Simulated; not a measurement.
Theory: DFT PBE, scalar-relativistic, plane waves, PAW. All cells share a 420 eV cutoff and Γ-centred k meshes spaced at most about 0.3 Å⁻¹ (about 0.25 or finer for metals, 2π included). No spin polarisation in the final relaxations.

These are static total energies at zero pressure.

Two relaxed structures of Zr₃AlN₄:

A. Space group I4/mmm (No. 139), tetragonal, a = 4.526 Å, c = 8.950 Å. Zr on a site of symmetry -4m2 is surrounded by 6 N at 2.24–2.27 Å, 4 Al at 3.18 Å and 8 Zr at 3.18–3.20 Å; Zr on a site of symmetry 4/mmm has 4 N at 2.26 Å, 2 N at 2.45 Å, 8 Zr at 3.18 Å and 4 Al at 3.20 Å; Al has 2 N at 2.02 Å, 4 N at 2.26 Å and 12 Zr at 3.18–3.20 Å; around N on a site of symmetry mmm lie 4 Zr at 2.24–2.26 Å and 2 Al at 2.26 Å; N on a site of symmetry 4mm is surrounded by 1 Al at 2.02 Å, 4 Zr at 2.27 Å and 1 Zr at 2.45 Å.

B. Space group P-4m2 (No. 115), tetragonal, a = 3.437 Å, c = 9.633 Å. Around Zr on a site of symmetry 2mm lie 4 N at 2.09–2.17 Å; Zr on a site of symmetry -4m2 is surrounded by 4 N at 2.16 Å; Al is surrounded by 4 N at 1.98 Å; N on its first site is surrounded by 4 Zr at 2.09–2.16 Å; N on its second site has 2 Al at 1.98 Å and 2 Zr at 2.17 Å.

Question: Which is lower in energy, and by how much?

Answer: A is lower, by 208 meV/atom. A has Zr and Al ordered on rock salt sites, space group I4/mmm (No. 139), 11.5 Å³/atom and no gap on its mesh; B has Zr and Al ordered on zinc blende sites, space group P-4m2 (No. 115), 14.2 Å³/atom and no gap. Counting N atoms around Al and Zr (those within 1.25 times the shortest such distance or 1.15 times the sum of covalent radii; a plus sign parts nearer from farther groups), A has Zr 6, Al 2+4 and B has Zr 4, Al 4. The denser one is the lower, and pressure would at first widen the difference. Both come from invented guesses.

Cells relaxed within their symmetry can be saddle points.

Timing: of two of the runs behind this (PBE cell relaxation; inputs of 8 atoms), the shorter took 2.6 min of wall time and the longer 3 min, on one thread of Arm Neoverse V1. Launch command: `dft run input.yaml --threads 1 --pin off --max-ram 2560MiB --backend cpu --events-out ev --progress --plain --runs-dir out`. The hosts were shared, and the program was a development build.
